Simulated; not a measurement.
Theory: DFT PBE, scalar-relativistic, plane waves, PAW. Settings: cutoff 420 eV, Γ-centred meshes spaced at most about 0.3 Å⁻¹, and about 0.25 Å⁻¹ or finer for metals (2π included), Gaussian smearing. No spin polarisation.

Each guess is relaxed in cell and atoms at zero pressure, on a coarse mesh first where it starts far from rest and then on a converged one. The steps can't lower the symmetry of the start, but it can rise. Energies are static (0 K, no zero-point motion).

Two unrelaxed guesses for InGe2O2:

A.

```cif
data_structure
_symmetry_space_group_name_H-M 'P4/mmm'
_symmetry_Int_Tables_number 123
_cell_length_a 3.5068
_cell_length_b 3.5068
_cell_length_c 8.0395
_cell_angle_alpha 90.000
_cell_angle_beta 90.000
_cell_angle_gamma 90.000
_cell_volume 98.87
loop_
_atom_site_label
_atom_site_type_symbol
_atom_site_symmetry_multiplicity
_atom_site_Wyckoff_symbol
_atom_site_fract_x
_atom_site_fract_y
_atom_site_fract_z
_atom_site_occupancy
In1 In 1 d 0.50000 0.50000 0.50000 1
Ge1 Ge 2 g 0.00000 0.00000 0.82749 1
O1 O 1 b 0.00000 0.00000 0.50000 1
O2 O 1 c 0.50000 0.50000 0.00000 1
```

B.

```cif
data_structure
_symmetry_space_group_name_H-M 'P-3m1'
_symmetry_Int_Tables_number 164
_cell_length_a 4.0089
_cell_length_b 4.0089
_cell_length_c 6.5120
_cell_angle_alpha 90.000
_cell_angle_beta 90.000
_cell_angle_gamma 120.000
_cell_volume 90.64
loop_
_atom_site_label
_atom_site_type_symbol
_atom_site_symmetry_multiplicity
_atom_site_Wyckoff_symbol
_atom_site_fract_x
_atom_site_fract_y
_atom_site_fract_z
_atom_site_occupancy
In1 In 1 a 0.00000 0.00000 0.00000 1
Ge1 Ge 2 d 0.66667 0.33333 0.36046 1
O1 O 2 d 0.66667 0.33333 0.73126 1
```

Task: Which guess leads to the lower structure, and by how much?

Result: B ends lower, by 0.49 eV/atom. A: P4/mmm at 19.8 Å³/atom → P4/mmm at 19.3 Å³/atom; B: P-3m1 at 18.1 Å³/atom → P-3m1 at 19.4 Å³/atom. The shortest distance is 2.24 Å (In–O) in the end of A and 1.98 Å (Ge–O) in the end of B. The end of A holds Ge–Ge pairs (shortest 2.41 Å); in the end of B the shortest Ge–Ge distance is 3.30 Å. End of A. Conventional cell: a = 3.169 Å, c = 9.586 Å. In has 4 O at 2.24 Å; Ge has 1 Ge at 2.41 Å and 4 O at 2.54 Å; O on its first site is surrounded by 4 In at 2.24 Å; 1 more site not described. End of B. Conventional cell: a = 3.618 Å, c = 8.549 Å. Around In lie 6 In at 3.62 Å, 6 Ge at 3.65 Å and 6 O at 4.14 Å; around Ge lie 1 O at 1.98 Å, 3 O at 2.17 Å, 3 Ge at 3.30 Å, 6 Ge at 3.62 Å and 3 In at 3.65 Å; O has 1 Ge at 1.98 Å, 3 Ge at 2.17 Å, 3 O at 2.52 Å, 6 O at 3.62 Å, 9 Ge at 4.13–4.22 Å and 3 In at 4.14 Å.

Ends held by symmetry can be saddle points. Weakly bound directions are ill-defined at this level, which has no dispersion term (P4/mmm), and this can change margins and order among such cells. In P-3m1, P4/mmm an odd number of electrons in the primitive cell allows no gap without spin; a larger cell or a magnetic state could open one.
